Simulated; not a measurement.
# KAlGeH single point

The input, for the program (plane waves, PAW):

```yaml
crystal:
  lattice:
    - [2.1942, 3.800464, 0.0]
    - [-2.1942, 3.800464, 0.0]
    - [0.0, 0.0, 5.268354]
  atoms:
    - { symbol: K, position: [0.0, 0.0, 0.0] }
    - { symbol: Al, position: [0.66667, 0.66666, 0.5395] }
    - { symbol: Ge, position: [0.33333, 0.33334, 0.4551] }
    - { symbol: H, position: [0.66667, 0.66666, 0.8703] }
  symmetry: { tolerance: 0.0003 }
kpoints:
  mp_grid: { grid: [9, 9, 7], shift: [0, 0, 0] }
  band_path:
    path:
      - [0.0, 0.0, 0.0]
      - [0.5, 0.5, 0.0]
      - [0.33333333, 0.66666667, 0.0]
      - [0.0, 0.0, 0.0]
      - [0.0, 0.0, 0.5]
      - [0.5, 0.5, 0.5]
      - [0.33333333, 0.66666667, 0.5]
      - [0.0, 0.0, 0.5]
      - [0.5, 0.5, 0.5]
      - [0.5, 0.5, 0.0]
      - [0.33333333, 0.66666667, 0.5]
    npoints: 6
magnetization:
  spin_polarized: false
scf:
  occupations: { method: fermi_dirac }
  lower_state_search: "off"
  max_iter: 200
hamiltonian:
  pseudopotentials: { kind: paw }
  xc: r2scan
basis:
  ecutwfc: 500
  fft_grid_basis: typed
output:
  forces: true
  stress: true
  eigenvalues: true
  bader: true
  populations: true
  elf: true
  write_potential: true
  volumetric_format: npy
  dos:
    e_range: [-12, 8]
    de: 0.05
    projected: { site_lists: { Al: [Al], Ge: [Ge], H: [H], K: [K] } }
checkpoint:
  read: saved_state
```

The saved state is an earlier solution for the same cell, perhaps on another mesh. 

Output (shortened):

```
SCF iter   1: F=-6402.0562 eV  Δρ=7.41e-4  dr2=5.63e-4  dr2_τ=8.48e-5
SCF iter   2: F=-6402.0564 eV  Δρ=4.34e-4  dr2=2.53e-4  dr2_τ=1.76e-5
SCF iter   3: F=-6402.0565 eV  Δρ=1.14e-4  dr2=2.30e-5  dr2_τ=1.83e-6
SCF iter   4: F=-6402.0565 eV  Δρ=6.28e-5  dr2=8.01e-6  dr2_τ=1.57e-7
SCF iter   5: F=-6402.0565 eV  Δρ=3.39e-5  dr2=1.29e-6  dr2_τ=1.71e-7
SCF iter   6: F=-6402.0565 eV  Δρ=1.46e-5  dr2=2.37e-7  dr2_τ=8.28e-9
SCF iter   7: F=-6402.0565 eV  Δρ=3.03e-6  dr2=1.17e-8  dr2_τ=4.13e-10
Free energy (F): -6402.0565 eV
Harris-Foulkes:  -6402.0565 eV  (|F-HF|=6.53e-9)
Internal energy: -6401.9565 eV  (E = F + TS)
E sigma→0 (E₀):  -6402.0065 eV
Entropy (-TS):   -0.1000 eV (-25.001 meV/atom)
Fermi energy:    4.5114 eV
--- Per-component energies (eV) ---
  E_band       = -301.1158
  E_kinetic    = 400.2339
  E_local      = -3376.5037  (includes V_loc(G=0)·N_el)
  E_nonlocal   = 442.5540
  E_hartree    = 1432.5659
  E_xc         = -247.5179
  E_vxc        = -295.8886  (∫ρ·V_xc dr)
  E_paw        = -3294.6742  (= ΣΔE_a)
  E_vpaw       = -353.2500  (= ΣTr[D̂ρ^β])
  E_aug_tail   = -0.0004  (compensation charges beyond the density's cutoff)
  E_vtau       = 16.6071  (kinetic-family band-sum trace: ∫τ·v_τ [+ j·A + Jᵃ·Aᵃ] dr)
  E_ewald      = -1757.2719
  E_core_change = -1.3421  (= ΣΔE_core)
  E_smearing   = -0.1000  (= −TS)
--- Forces (eV/Å), atoms counted from 1 ---
  atom   1  K      0.0000     0.0000     0.1048
  atom   2  Al     0.0000     0.0000     0.2952
  atom   3  Ge     0.0000     0.0000     0.1940
  atom   4  H      0.0000     0.0000    -0.5941
--- Stress (GPa, compression-positive) ---
       -1.1463       0.0000       0.0000
        0.0000      -1.1463       0.0000
        0.0000       0.0000      -1.3810
  P = ⅓ Tr σ = -1.2246 GPa (-12.246 kbar)
--- Löwdin populations: 4 sites ---
  site symbol       q [e]
     0      K      8.1827
     1     Al      2.9161
     2     Ge     14.5607
     3      H      1.2585
  spilling = 0.0030 (of n_electrons = 27.0000)
--- Bader charges: 4 sites ---
  site symbol  charge [e]  shift [e]
     0      K      0.7684     0.0000
     1     Al      1.7505     0.0024
     2     Ge     -1.7616     0.0025
     3      H     -0.7573     0.0001
```

Origin: a known structure type with other elements, at an estimated volume, so it need not be a known compound.

The run behind this (4 atoms in its input) took 76 s (wall time) on one thread (processor not recorded). The program was a development build.
